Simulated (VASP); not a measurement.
# Ni (Pm-3m) in VASP: notebook

The runs below take Ni through electric field gradients, with PBE.

All numbers are computed with VASP 6.6.1; they aren't measurements. Logs are shortened: lines on timing, memory, paths and dates and some standing lists are left out, and cuts for length are marked.

### Step 1. The crystal as given

It takes space group Pm-3m (No. 221, cubic). The conventional cell has a = 2.329 Å, b = 2.329 Å, c = 2.329 Å, α = 90.00°, β = 90.00°, γ = 90.00°. Ni (site symmetry m-3m) is surrounded by 6 Ni at 2.33 Å.

This isn't the form of Ni at room conditions, which is fcc.

### Step 2. Electric field gradients, PBE, collinear spin, typed start (equal xy, yz and zx shear strains of +1 %, PAW files)

Contents of INCAR:

```
SYSTEM = Ni
ALGO     = Normal         ! electronic algorithm
EDIFF    = 1E-8           ! SCF threshold, eV
ENCUT    = 520            ! plane-wave cutoff, eV
GGA      = PE             ! functional
ISIF     = 2              ! what is computed and relaxed
ISMEAR   = -1             ! smearing method
ISPIN    = 2              ! spin polarisation
LASPH    = .TRUE.         ! aspherical terms in the spheres
LCHARG   = .FALSE.        ! write CHGCAR
LEFG     = .TRUE.       
LMAXMIX  = 4              ! l up to which the mixer works
LORBIT   = 11             ! projections on sites
LREAL    = .FALSE.        ! projectors in reciprocal space
LWAVE    = .FALSE.        ! write WAVECAR
MAGMOM   = 1.5            ! initial moments
NBANDS   = 15             ! bands
NELM     = 150            ! most SCF steps
PREC     = Accurate       ! precision mode
SIGMA    = 0.05           ! smearing width, eV
```

Contents of KPOINTS:

```
k-points
0
G
  16 16 16
  0 0 0
```

Contents of POSCAR:

```
Ni
1.0
    2.3292659684      0.0116463298      0.0116463298
    0.0116463298      2.3292659684      0.0116463298
    0.0116463298      0.0116463298      2.3292659684
Ni
1
Direct
    0.0000000000      0.0000000000      0.0000000000
```

Potentials or basis: VASP PAW PBE potentials, release 64 (Ni).

Launch:

```console
cat potpaw_PBE.64/Ni/POTCAR > POTCAR
mpirun -np 1 vasp_std > vasp.out
```

OUTCAR:

```text
SYSTEM = Ni
   EDIFF = 1E-8
   ENCUT = 520
   GGA = PE
   ISIF = 2
   ISMEAR = -1
   ISPIN = 2
   LASPH = .TRUE.
   LORBIT = 11
   LREAL = .FALSE.
   NELM = 150
   PREC = Accurate

 ion  position               nearest neighbor table
   1  0.000  0.000  0.000-

  LATTYP: Found a trigonal (rhomboedric) cell.
 ALAT       =     2.3293241993
 COS(alpha) =     0.0100244987

  Lattice vectors:

 A1 = (   2.3292659684,   0.0116463298,   0.0116463298)
 A2 = (   0.0116463298,   2.3292659684,   0.0116463298)
 A3 = (   0.0116463298,   0.0116463298,   2.3292659684)

Analysis of symmetry for initial positions (statically):
=====================================================================
 Subroutine PRICEL returns:
 Original cell was already a primitive cell.

 Routine SETGRP: Setting up the symmetry group for a
 trigonal (rhombohedral) supercell.

 Subroutine GETGRP returns: Found 12 space group operations
 (whereof 12 operations were pure point group operations)
 out of a pool of 12 trial point group operations.

The static configuration has the point symmetry D_3d.

Analysis of symmetry for dynamics (positions and initial velocities):
=====================================================================
 Subroutine PRICEL returns:
 Original cell was already a primitive cell.

 Routine SETGRP: Setting up the symmetry group for a
 trigonal (rhombohedral) supercell.

 Subroutine GETGRP returns: Found 12 space group operations
 (whereof 12 operations were pure point group operations)
 out of a pool of 12 trial point group operations.

The dynamic configuration has the point symmetry D_3d.

Analysis of structural, dynamic, and magnetic symmetry:
=====================================================================
 Subroutine PRICEL returns:
 Original cell was already a primitive cell.

 Routine SETGRP: Setting up the symmetry group for a
 trigonal (rhombohedral) supercell.

 Subroutine GETGRP returns: Found 12 space group operations
 (whereof 12 operations were pure point group operations)
 out of a pool of 12 trial point group operations.

The overall configuration has the point symmetry D_3d.

 Subroutine INISYM returns: Found 12 space group operations
 (whereof 12 operations are pure point group operations),
 and found     1 'primitive' translations

----------------------------------------------------------------------------------------

                                     Primitive cell

  volume of cell :      12.6364

  direct lattice vectors                    reciprocal lattice vectors
     2.329265968  0.011646330  0.011646330     0.429341160 -0.002136026 -0.002136026
     0.011646330  2.329265968  0.011646330    -0.002136026  0.429341160 -0.002136026
     0.011646330  0.011646330  2.329265968    -0.002136026 -0.002136026  0.429341160

  length of vectors
     2.329324199  2.329324199  2.329324199     0.429351787  0.429351787  0.429351787

  position of ions in fractional coordinates (direct lattice)
     0.000000000  0.000000000  0.000000000

  ion indices of the primitive-cell ions
   primitive index   ion index
                 1           1

----------------------------------------------------------------------------------------

 KPOINTS: k-points

Automatic generation of k-mesh.
 Grid dimensions read from file:
 generate k-points for:   16   16   16

 Generating k-lattice:

  Cartesian coordinates                     Fractional coordinates (reciprocal lattice)
     0.026833823 -0.000133502 -0.000133502     0.062500000 -0.000000000 -0.000000000
    -0.000133502  0.026833823 -0.000133502    -0.000000000  0.062500000 -0.000000000
[... 69 lines left out ...]
   NELECT =      10.0000    total number of electrons
   NUPDOWN=      -1.0000    fix difference up-down
   EMIN   =  10.00;   EMAX   =-10.00  energy-range for DOS
   EFERMI =   0.00;   METHOD = LEGACY
   ISMEAR =    -1;   SIGMA  =   0.05  broadening in eV -4-tet -1-fermi 0-gaus
   EFERMI_NEDOS =   21; number of points for ismear=-14 and -15
   IALGO  =     38    algorithm
   IMIX   =      4    mixing-type and parameters
     AMIX     =   0.40;   BMIX     =  1.00
     AMIX_MAG =   1.60;   BMIX_MAG =  1.00
  volume/ion in A,a.u.               =      12.64        85.27
  Fermi-wavevector in a.u.,A,eV,Ry     =   1.514258  2.861533 31.197854  2.292978
  Thomas-Fermi vector in A             =   2.623940
   LORBIT       =     11    0 simple, 1 ext, 2 COOP (PROOUT), +10 PAW based schemes
   GGA     = PE    functional components
   LHFCALC =     F    Hartree Fock is set to
   AEXX    =    0.0000 exact exchange contribution
   IVDW    =     0    specifies the selected vdW correction
   LEPSILON=     F    determine dielectric tensor
   LRPA    =     F    only Hartree local field effects (RPA)
 spin polarized calculation
  energy-cutoff  :      520.00
  volume of cell :       12.64
 maximum number of plane-waves:       356
 NGX is ok and might be reduce to    18
   NGX =  9   NGY =  9   NGZ =  9

 number of electron      10.0000017 magnetization       0.5420284

 Free energy of the ion-electron system (eV)
  ---------------------------------------------------
  ext. energy  EPLUGINS =         0.00000000
  ---------------------------------------------------
  free energy    TOTEN  =        -4.78411409 eV

  energy without entropy =       -4.76841418  energy(sigma->0) =       -4.77626413

 E-fermi :   7.4282     XC(G=0): -12.2966

 val. band max:        7.4248804138   @ k =   0.2500   0.1250   0.1250
 cond. band min:       7.4295018790   @ k =  -0.3750   0.1250   0.1250
 fundamental gap:      0.0046214652
 Fermi energy:         7.4282005066

 spin component 1

 k-point     1 :       0.0000    0.0000    0.0000
  band No.  band energies     occupation
      1      -0.5408      1.00000
      2       3.8583      1.00000
      3       3.8583      1.00000
      4       7.0462      0.99952
      5       7.0462      0.99952
      6       7.0494      0.99949
      7      26.7735      0.00000
      8      26.8227      0.00000
      9      26.8227      0.00000
     10      30.5985      0.00000
     11      30.5985      0.00000
     12      34.7675      0.00000
     13      48.7229      0.00000
     14      48.7229      0.00000
[... 403 lines left out ...]
      4       6.9649      0.99991
      5       7.0005      0.99981
      6       7.0166      0.99973
      7      25.1309      0.00000
      8      25.5755      0.00000
      9      27.1198      0.00000
     10      31.1952      0.00000
     11      32.5452      0.00000
     12      35.9253      0.00000
     13      46.8714      0.00000
     14      48.1698      0.00000
     15      48.4326      0.00000

 [... further k-points ...]

 spin component 2

 k-point     1 :       0.0000    0.0000    0.0000
  band No.  band energies     occupation
      1      -0.5176      1.00000
      2       4.2982      1.00000
      3       4.2982      1.00000
      4       7.7010      0.00425
      5       7.7010      0.00425
      6       7.7089      0.00363
      7      26.8430      0.00000
      8      26.8994      0.00000
      9      26.8994      0.00000
     10      30.6879      0.00000
     11      30.6879      0.00000
     12      34.7724      0.00000
     13      48.7493      0.00000
     14      48.7493      0.00000
[... 403 lines left out ...]
      4       7.6169      0.02245
      5       7.6527      0.01111
      6       7.6734      0.00737
      7      25.2191      0.00000
      8      25.6536      0.00000
      9      27.1975      0.00000
     10      31.2710      0.00000
     11      32.6186      0.00000
     12      35.9425      0.00000
     13      46.9055      0.00000
     14      48.1933      0.00000
     15      48.4723      0.00000

 [... further k-points ...]

------------------------ aborting loop because EDIFF is reached ----------------------------------------

  FORCE on cell =-STRESS in cart. coord.  units (eV):
  Direction    XX          YY          ZZ          XY          YZ          ZX
  --------------------------------------------------------------------------------------
  -------------------------------------------------------------------------------------
  Total       -0.0134950     -0.0134950     -0.0134950      0.0246918      0.0246918      0.0246918
  in kB       -1.7110387     -1.7110387     -1.7110387      3.1306779      3.1306779      3.1306779
  external PRESSURE =      -1.7110387 kB  Pullay stress =       0.0000000 kB

 VOLUME and BASIS-vectors are now :
 -----------------------------------------------------------------------------
  energy-cutoff  :      520.00
  volume of cell :       12.64
      direct lattice vectors                 reciprocal lattice vectors
     2.329265968  0.011646330  0.011646330     0.429341160 -0.002136026 -0.002136026
     0.011646330  2.329265968  0.011646330    -0.002136026  0.429341160 -0.002136026
     0.011646330  0.011646330  2.329265968    -0.002136026 -0.002136026  0.429341160

 POSITION                                       TOTAL-FORCE (eV/Angst)
 -----------------------------------------------------------------------------------
      0.00000      0.00000      0.00000         0.000000     -0.000000      0.000000
 -----------------------------------------------------------------------------------
    total drift:                               -0.000000      0.000000     -0.000000

  FREE ENERGIE OF THE ION-ELECTRON SYSTEM (eV)
  ---------------------------------------------------
  free  energy   TOTEN  =        -4.7841140862 eV

  energy  without entropy=       -4.7684141775  energy(sigma->0) =       -4.77626413

 Electric field gradients (V/A^2)
---------------------------------------------------------------------
 ion       V_xx      V_yy      V_zz      V_xy      V_xz      V_yz
---------------------------------------------------------------------
   1      -0.000    -0.000     0.000    -0.185    -0.185    -0.185
---------------------------------------------------------------------

 Electric field gradients after diagonalization (V/A^2)
 (convention: |V_zz| > |V_xx| > |V_yy|)
----------------------------------------------------------------------
 ion       V_xx      V_yy      V_zz     asymmetry (V_yy - V_xx)/ V_zz
----------------------------------------------------------------------
   1       0.185     0.185    -0.371       0.000
----------------------------------------------------------------------

           NMR quadrupolar parameters

 Cq : quadrupolar parameter    Cq=e*Q*V_zz/h
 eta: asymmetry parameters     (V_yy - V_xx)/ V_zz
 Q  : nuclear electric quadrupole moment in mb (millibarn)
----------------------------------------------------------------------
 ion       Cq(MHz)       eta       Q (mb)
----------------------------------------------------------------------
   1      -0.001       0.000       1.000
----------------------------------------------------------------------

 total charge

# of ion       s       p       d       tot
------------------------------------------
    1        0.508   0.384   8.353   9.245

 magnetization (x)

# of ion       s       p       d       tot
------------------------------------------
    1       -0.000  -0.002   0.548   0.547
```

Run time: 85 s. Hardware: 1 thread of AMD EPYC 9R45 (Zen 5), shared host; peak memory 0.18 GiB.

What came out:

```
Free energy                                           : -4.7841 eV
Pressure                                              : -0.2 GPa
Band gap on the k mesh                                : none (metal or under the smearing width)
Net moment                                            : 0.54 μB per cell
Site moments                                          : Ni +0.55 μB
Valence electrons inside the program's atomic spheres : Ni 9.24
```

Levels at points of the mesh, in eV from the Fermi level:
Spin up:
```
           k point  band 1  band 2  band 3  band 4  band 5  band 6  band 7  band 8  band 9  band 10
(0.00, 0.00, 0.00)   -7.97   -3.57   -3.57   -0.38   -0.38   -0.38   19.35   19.39   19.39    23.17
(0.50, 0.00, 0.00)   -3.91   -3.15   -1.40   -1.39   -1.02   -0.29    3.57   24.44   26.33    26.74
(0.50, 0.50, 0.00)   -4.15   -2.81   -1.20   -1.18    0.37    5.05    5.32   11.06   11.36    30.87
(0.50, 0.50, 0.50)   -3.30   -3.23   -3.23    0.43    0.43   11.41   11.87   11.87   13.88    16.75
```
Spin down:
```tsv
k point	band 3	band 4	band 5	band 6	band 7	band 8
(0.00, 0.00, 0.00)	-3.13	0.27	0.27	0.28	19.41	19.47
(0.50, 0.00, 0.00)	-1.03	-0.79	-0.78	0.37	3.93	24.38
(0.50, 0.50, 0.00)	-0.58	-0.56	0.94	5.08	5.35	11.27
(0.50, 0.50, 0.50)	-2.72	0.99	0.99	11.49	11.96	11.96
```

Electric field gradients, principal values (V/Å²):
```csv
atom,Vxx,Vyy,Vzz
1 Ni,0.185,0.185,-0.371
```

### Step 3. Electric field gradients, PBE, collinear spin, typed start

Contents of INCAR:

```
SYSTEM = Ni
PREC = Accurate
ENCUT = 520
EDIFF = 1E-8
ISMEAR = -1
SIGMA = 0.05
LREAL = .False.
LASPH = .True.
NELM = 150
ALGO = Normal
ISIF = 2
LWAVE = .False.
LCHARG = .False.
ISPIN = 2
MAGMOM = 1.5
LORBIT = 11
LMAXMIX = 4
GGA = PE
LEFG = .True.
NBANDS = 15
```

Contents of KPOINTS:

```
Automatic mesh
0
Gamma
  8 8 8
  0 0 0
```

Contents of POSCAR:

```
Ni
1.0
    2.3292659684      0.0000000000      0.0000000000
    0.0000000000      2.3292659684      0.0000000000
    0.0000000000      0.0000000000      2.3292659684
Ni
1
Direct
    0.0000000000      0.0000000000      0.0000000000
```

Potentials or basis: VASP PAW PBE potentials, release 64 (Ni).

Launch:

```console
cat potpaw_PBE.64/Ni/POTCAR > POTCAR
mpirun -np 1 vasp_std > vasp.out
```

OUTCAR:

```text
SYSTEM = Ni
   PREC = Accurate
   ENCUT = 520
   EDIFF = 1E-8
   ISMEAR = -1
   LREAL = .False.
   LASPH = .True.
   NELM = 150
   ISIF = 2
   ISPIN = 2
   LORBIT = 11
   GGA = PE

 ion  position               nearest neighbor table
   1  0.000  0.000  0.000-

  LATTYP: Found a simple cubic cell.
 ALAT       =     2.3292659684

  Lattice vectors:

 A1 = (   2.3292659684,   0.0000000000,   0.0000000000)
 A2 = (   0.0000000000,   2.3292659684,   0.0000000000)
 A3 = (   0.0000000000,   0.0000000000,   2.3292659684)

Analysis of symmetry for initial positions (statically):
=====================================================================
 Subroutine PRICEL returns:
 Original cell was already a primitive cell.

 Routine SETGRP: Setting up the symmetry group for a
 simple cubic supercell.

 Subroutine GETGRP returns: Found 48 space group operations
 (whereof 48 operations were pure point group operations)
 out of a pool of 48 trial point group operations.

The static configuration has the point symmetry O_h .

Analysis of symmetry for dynamics (positions and initial velocities):
=====================================================================
 Subroutine PRICEL returns:
 Original cell was already a primitive cell.

 Routine SETGRP: Setting up the symmetry group for a
 simple cubic supercell.

 Subroutine GETGRP returns: Found 48 space group operations
 (whereof 48 operations were pure point group operations)
 out of a pool of 48 trial point group operations.

[... 1027 lines left out ...]
      6      12.3127      0.00000
      7      12.7009      0.00000
      8      20.8168      0.00000
      9      21.0806      0.00000
     10      32.3272      0.00000
     11      34.0943      0.00000
     12      38.2889      0.00000
     13      42.3502      0.00000
     14      45.3459      0.00000
     15      47.5521      0.00000

 [... further k-points ...]

------------------------ aborting loop because EDIFF is reached ----------------------------------------

  FORCE on cell =-STRESS in cart. coord.  units (eV):
  Direction    XX          YY          ZZ          XY          YZ          ZX
  --------------------------------------------------------------------------------------
  -------------------------------------------------------------------------------------
  Total        0.0593605      0.0593605      0.0593605     -0.0000000      0.0000000      0.0000000
  in kB        7.5257743      7.5257743      7.5257743     -0.0000000      0.0000000      0.0000000
  external PRESSURE =       7.5257743 kB  Pullay stress =       0.0000000 kB

 VOLUME and BASIS-vectors are now :
 -----------------------------------------------------------------------------
  energy-cutoff  :      520.00
  volume of cell :       12.64
      direct lattice vectors                 reciprocal lattice vectors
     2.329265968  0.000000000  0.000000000     0.429319800  0.000000000  0.000000000
     0.000000000  2.329265968  0.000000000     0.000000000  0.429319800  0.000000000
     0.000000000  0.000000000  2.329265968     0.000000000  0.000000000  0.429319800

 POSITION                                       TOTAL-FORCE (eV/Angst)
 -----------------------------------------------------------------------------------
      0.00000      0.00000      0.00000         0.000000      0.000000      0.000000
 -----------------------------------------------------------------------------------
    total drift:                                0.000000      0.000000     -0.000000

  FREE ENERGIE OF THE ION-ELECTRON SYSTEM (eV)
  ---------------------------------------------------
  free  energy   TOTEN  =        -4.7818931800 eV

  energy  without entropy=       -4.7678084316  energy(sigma->0) =       -4.77485081

 Electric field gradients (V/A^2)
---------------------------------------------------------------------
 ion       V_xx      V_yy      V_zz      V_xy      V_xz      V_yz
---------------------------------------------------------------------
   1      -0.000    -0.000     0.000    -0.000    -0.000     0.000
---------------------------------------------------------------------

 Electric field gradients after diagonalization (V/A^2)
 (convention: |V_zz| > |V_xx| > |V_yy|)
----------------------------------------------------------------------
 ion       V_xx      V_yy      V_zz     asymmetry (V_yy - V_xx)/ V_zz
----------------------------------------------------------------------
   1       0.000    -0.000    -0.000       1.346
----------------------------------------------------------------------

           NMR quadrupolar parameters

 Cq : quadrupolar parameter    Cq=e*Q*V_zz/h
 eta: asymmetry parameters     (V_yy - V_xx)/ V_zz
 Q  : nuclear electric quadrupole moment in mb (millibarn)
----------------------------------------------------------------------
 ion       Cq(MHz)       eta       Q (mb)
----------------------------------------------------------------------
   1      -0.000       1.346       1.000
----------------------------------------------------------------------

 total charge

# of ion       s       p       d       tot
------------------------------------------
    1        0.511   0.383   8.351   9.245

 magnetization (x)

# of ion       s       p       d       tot
------------------------------------------
    1        0.001   0.004   0.692   0.697
```

Run time: 8.3 s. Hardware: 1 thread of AMD EPYC 9R45 (Zen 5), shared host; peak memory 0.09 GiB.

What came out:

- Free energy: -4.7819 eV
- Pressure: 0.8 GPa
- Band gap on the k mesh: none (metal or under the smearing width)
- Net moment: 0.69 μB per cell
- Site moments: Ni +0.70 μB
- Valence electrons inside the program's atomic spheres: Ni 9.24

Electric field gradients, principal values (V/Å²):
```
atom    Vxx    Vyy    Vzz
1 Ni  0.000  0.000  0.000
```
